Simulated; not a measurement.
A relaxation computed with an electronic-structure code, from input to last step.

```yaml
crystal:
  lattice:
    - [5.2257056846, 0.0, 0.0]
    - [0.0, 5.2257056846, 0.0]
    - [0.0, 0.0, 5.2257056846]
  atoms:
    - { symbol: Ag, position: [0.0, 0.0, 0.0] }
    - { symbol: Ag, position: [0.5, 0.5, 0.5] }
    - { symbol: Au, position: [0.0, 0.5, 0.25] }
    - { symbol: Au, position: [0.0, 0.5, 0.75] }
    - { symbol: Au, position: [0.25, 0.0, 0.5] }
    - { symbol: Au, position: [0.75, 0.0, 0.5] }
    - { symbol: Au, position: [0.5, 0.75, 0.0] }
    - { symbol: Au, position: [0.5, 0.25, 0.0] }
basis:
  ecutwfc: 420
kpoints:
  mp_grid: { grid: [4, 4, 4] }
hamiltonian:
  xc: pbe
scf:
  occupations: { method: gaussian, width: 0.1 }
  lower_state_search: "off"
output:
  forces: true
  stress: true
  eigenvalues: true
relax:
  adjacent_minimum: "off"
  f_tol: 0.04
  max_steps: 70
  cell: { stress_tol: 0.4 }
```

```bash
dft run input.yaml --threads 1 --pin off --max-ram 2560MiB --backend cpu --events-out ev --progress --plain --runs-dir out
```

Level of theory: DFT PBE, scalar-relativistic, plane waves, PAW.

Of 5 frames 5 are shown, positions in Å and forces in eV/Å; the SCF threshold varies from step to step. Steps run on the plane waves of an earlier cell, with a Pulay correction in the pressure. The basis is chosen afresh for the last frame, the zero of the energies, and at times for earlier ones too; energy and pressure step there, also at an unchanged geometry. The mark taken_back stands on steps that the optimiser undid.

```xyz
8
Lattice="5.2257 0.0000 0.0000 0.0000 5.2257 0.0000 0.0000 0.0000 5.2257" Properties=species:S:1:pos:R:3:forces:R:3 pbc="T T T" step=1 free_energy_over_end_meV_per_atom=10.55 pressure_GPa=5.03
Ag    0.0000    0.0000    0.0000    0.0000    0.0000    0.0000
Ag    2.6129    2.6129    2.6129    0.0000    0.0000    0.0000
Au    0.0000    2.6129    1.3064    0.0000    0.0000    0.0000
Au    0.0000    2.6129    3.9193    0.0000    0.0000    0.0000
Au    1.3064    0.0000    2.6129    0.0000    0.0000    0.0000
Au    3.9193    0.0000    2.6129    0.0000    0.0000    0.0000
Au    2.6129    3.9193    0.0000    0.0000    0.0000    0.0000
Au    2.6129    1.3064    0.0000    0.0000    0.0000    0.0000
8
Lattice="5.4138 0.0000 0.0000 0.0000 5.4138 0.0000 0.0000 0.0000 5.4138" Properties=species:S:1:pos:R:3:forces:R:3 pbc="T T T" step=2 free_energy_over_end_meV_per_atom=28.61 pressure_GPa=-6.41 taken_back
Ag    0.0000    0.0000    0.0000    0.0000    0.0000    0.0000
Ag    2.7069    2.7069    2.7069    0.0000    0.0000    0.0000
Au    0.0000    2.7069    1.3535    0.0000    0.0000    0.0000
Au    0.0000    2.7069    4.0603    0.0000    0.0000    0.0000
Au    1.3535    0.0000    2.7069    0.0000    0.0000    0.0000
Au    4.0603    0.0000    2.7069    0.0000    0.0000    0.0000
Au    2.7069    4.0603    0.0000    0.0000    0.0000    0.0000
Au    2.7069    1.3535    0.0000    0.0000    0.0000    0.0000
8
Lattice="5.3052 0.0000 0.0000 0.0000 5.3052 0.0000 0.0000 0.0000 5.3052" Properties=species:S:1:pos:R:3:forces:R:3 pbc="T T T" step=3 free_energy_over_end_meV_per_atom=0.56 pressure_GPa=-0.75
Ag    0.0000    0.0000    0.0000    0.0000    0.0000    0.0000
Ag    2.6526    2.6526    2.6526    0.0000    0.0000    0.0000
Au    0.0000    2.6526    1.3263    0.0000    0.0000    0.0000
Au    0.0000    2.6526    3.9789    0.0000    0.0000    0.0000
Au    1.3263    0.0000    2.6526    0.0000    0.0000    0.0000
Au    3.9789    0.0000    2.6526    0.0000    0.0000    0.0000
Au    2.6526    3.9789    0.0000    0.0000    0.0000    0.0000
Au    2.6526    1.3263    0.0000    0.0000    0.0000    0.0000
8
Lattice="5.2946 0.0000 0.0000 0.0000 5.2946 0.0000 0.0000 0.0000 5.2946" Properties=species:S:1:pos:R:3:forces:R:3 pbc="T T T" step=4 free_energy_over_end_meV_per_atom=0.24 pressure_GPa=-0.07
Ag    0.0000    0.0000    0.0000    0.0000    0.0000    0.0000
Ag    2.6473    2.6473    2.6473    0.0000    0.0000    0.0000
Au    0.0000    2.6473    1.3237    0.0000    0.0000    0.0000
Au    0.0000    2.6473    3.9710    0.0000    0.0000    0.0000
Au    1.3237    0.0000    2.6473    0.0000    0.0000    0.0000
Au    3.9710    0.0000    2.6473    0.0000    0.0000    0.0000
Au    2.6473    3.9710    0.0000    0.0000    0.0000    0.0000
Au    2.6473    1.3237    0.0000    0.0000    0.0000    0.0000
8
Lattice="5.2946 0.0000 0.0000 0.0000 5.2946 0.0000 0.0000 0.0000 5.2946" Properties=species:S:1:pos:R:3:forces:R:3 pbc="T T T" step=5 free_energy_over_end_meV_per_atom=0.00 pressure_GPa=-0.08
Ag    0.0000    0.0000    0.0000    0.0000    0.0000    0.0000
Ag    2.6473    2.6473    2.6473    0.0000    0.0000    0.0000
Au    0.0000    2.6473    1.3237    0.0000    0.0000    0.0000
Au    0.0000    2.6473    3.9710    0.0000    0.0000    0.0000
Au    1.3237    0.0000    2.6473    0.0000    0.0000    0.0000
Au    3.9710    0.0000    2.6473    0.0000    0.0000    0.0000
Au    2.6473    3.9710    0.0000    0.0000    0.0000    0.0000
Au    2.6473    1.3237    0.0000    0.0000    0.0000    0.0000
```

The start puts this composition into another compound's structure type, which needn't suit it. At the end the space group is Pm-3n (tolerance 0.05 Å).

Time: 22 s on 1 thread of Intel(R) Xeon(R) 6975P-C (Granite Rapids) (shared host), peak memory 0.49 GiB.

The k mesh is coarse. Spin–orbit coupling is left out, which can shift energies with elements as heavy as these.